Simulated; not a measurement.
Ca in place of Mg: Mg3SiN and Ca3SiN

Method: DFT PBE, scalar-relativistic, plane waves, PAW. All cells share a 420 eV cutoff and Γ-centred k meshes spaced at most about 0.3 Å⁻¹ (about 0.25 or finer for metals, 2π included). No spin polarisation.

Energies over the elements count from the elements' standard structures at the same level (N₂ as a molecule), with no fitted energy shifts.

Mg3SiN in the antiperovskite type (Pm-3m (No. 221); invented) has a = 4.251 Å, 15.36 Å³/atom, shortest distance 2.13 Å (Mg–N), formation energy -0.33 eV/atom, no gap on its mesh:

```yaml
crystal:
  lattice:
    - [4.25101, 0.00000, 0.00000]
    - [0.00000, 4.25101, 0.00000]
    - [0.00000, 0.00000, 4.25101]
  atoms:
    - { symbol: Mg, position: [0.50000, 0.00000, 0.50000] }
    - { symbol: Mg, position: [0.50000, 0.50000, 0.00000] }
    - { symbol: Mg, position: [0.00000, 0.50000, 0.50000] }
    - { symbol: Si, position: [0.00000, 0.00000, 0.00000] }
    - { symbol: N, position: [0.50000, 0.50000, 0.50000] }
```

Task: Predict cell, gap and energy of Ca3SiN in the same type.

Result: Ca3SiN (invented) has a = 4.800 Å, 22.12 Å³/atom, shortest distance 2.40 Å (Ca–N), formation energy -0.62 eV/atom, no gap on its mesh. The volume per atom changes by +44.0 % and the formation energy by -0.29 eV/atom (from unrounded values). The covalent radius goes from 1.41 Å (Mg) to 1.76 Å (Ca), a change of +0.35 Å, and the nearest contact of that site goes from 2.13 Å (Mg–N) to 2.40 Å (Ca–N); the electronegativity goes from 1.31 to 1.00.

```
Ca Si N
1.0
     4.80034    0.00000    0.00000
     0.00000    4.80034    0.00000
     0.00000    0.00000    4.80034
Ca Si N
3 1 1
Direct
  0.50000 0.00000 0.00000
  0.00000 0.50000 0.00000
  0.00000 0.00000 0.50000
  0.50000 0.50000 0.50000
  0.00000 0.00000 0.00000
```

A magnetic state wasn't ruled out in cells without spin, among them Ca3SiN Pm-3m. A negative formation energy doesn't yet make a cell stable against other compositions.
